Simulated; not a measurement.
**Cd started on a Ta site in cubic perovskite KTaO3, 40 atoms, charge −2**

All numbers come from an electronic-structure code (PAW, plane waves, no spin–orbit coupling) at the single k point (¼, ¼, ¼) without its symmetry partners. The atoms were relaxed with PBEsol in a fixed cell; other functionals are single points on those atoms unless said otherwise. The valence top and gap of the host come from its small cell on a dense mesh, with the band extrema sought between the mesh points, lined up by the mean potential, PBEsol gap 2.13 eV, HSE06 gap 3.59 eV, r²SCAN gap 2.63 eV. The charge correction uses an assumed dielectric constant of 200.

Cell: a = 7.971 Å, b = 7.971 Å, c = 7.971 Å, α = 90.00°, β = 90.00°, γ = 90.00°.

Nearest atoms after relaxation, from the placed atom (for vacancies from the middle of the vacant sites): O at 2.11 Å, O at 2.11 Å, O at 2.11 Å, O at 2.11 Å, O at 2.11 Å, O at 2.11 Å, K at 3.38 Å, K at 3.38 Å.

Chemical potentials μ are those of reference phases of the elements at zero temperature by the same functional (the usual solids, diamond for C, grey Sn, and the molecules H2, N2, O2, F2, Cl2, Br2 and S8).

| functional | E(defect) − E(host) − Σ nμ + q·E_VBM (eV) | monopole (eV) | alignment (eV) | formation energy at E_F = VBM (eV) | moment (μB) | wall time, shared host |
| --- | --- | --- | --- | --- | --- | --- |
| PBEsol | 12.45 | 0.05 | 0.17 | 12.67 | 1.0 | 49 s on NVIDIA H100 (relaxation) |
| HSE06 | 15.24 | 0.05 | 0.22 | 15.51 | 1.0 | 47 s on NVIDIA H100 |
| r²SCAN | 13.37 | 0.05 | 0.20 | 13.62 | 1.0 | 97 s on 2 threads of EPYC 7R13 |

(1) How does the monopole term follow by hand for this cubic cell?

HSE06 one-electron levels near the gap (the ten most localised at most), from the host's valence top, not corrected for the charge's images:

| level (eV) | spin | filling | atoms sharing it | element of the atom with most weight |
| --- | --- | --- | --- | --- |
| -0.29 | down | 1.00 | 17.5 | spread |
| -0.29 | up | 1.00 | 17.6 | spread |
| -0.14 | up | 1.00 | 18.6 | spread |
| -0.11 | up | 1.00 | 18.7 | spread |
| -0.06 | down | 1.00 | 18.3 | spread |
| -0.04 | down | 1.00 | 18.3 | spread |
| -0.02 | up | 1.00 | 9.2 | Cd |
| 0.04 | up | 1.00 | 9.6 | Cd |
| 0.76 | down | 1.00 | 8.6 | Cd |
| 1.58 | down | 0.00 | 8.1 | Cd |

r²SCAN one-electron levels near the gap (the ten most localised at most), from the host's valence top, not corrected for the charge's images:

| level (eV) | spin | filling | atoms sharing it | element of the atom with most weight |
| --- | --- | --- | --- | --- |
| -0.28 | up | 1.00 | 17.4 | spread |
| -0.28 | down | 1.00 | 17.4 | spread |
| -0.09 | up | 1.00 | 18.6 | spread |
| -0.07 | up | 1.00 | 18.6 | spread |
| -0.02 | down | 1.00 | 18.4 | spread |
| 0.00 | down | 1.00 | 18.3 | spread |
| 0.13 | up | 1.00 | 8.8 | Cd |
| 0.19 | up | 1.00 | 8.9 | Cd |
| 0.64 | down | 1.00 | 8.4 | Cd |
| 0.75 | down | 0.00 | 8.4 | Cd |

PBEsol tends to spread a hole over several anions where a hybrid would trap it on one, and single points on PBEsol atoms lack that distortion.

All elements are taken at their own reference at once; growth conditions shift these energies, within the limits that competing phases set.

The ideal cubic host may itself distort, and that gain is in these energies.

One k point and a cell of this size can leave errors of several tenths of an eV in such numbers.

## Answers

(1) q²·α·e²/(4πε₀)/(2εL) with the Madelung constant α = 2.837 and e²/4πε₀ = 14.40 eV·Å: 4 × 2.837 × 14.40 / (2 × 200 × 7.971) = 0.05 eV.
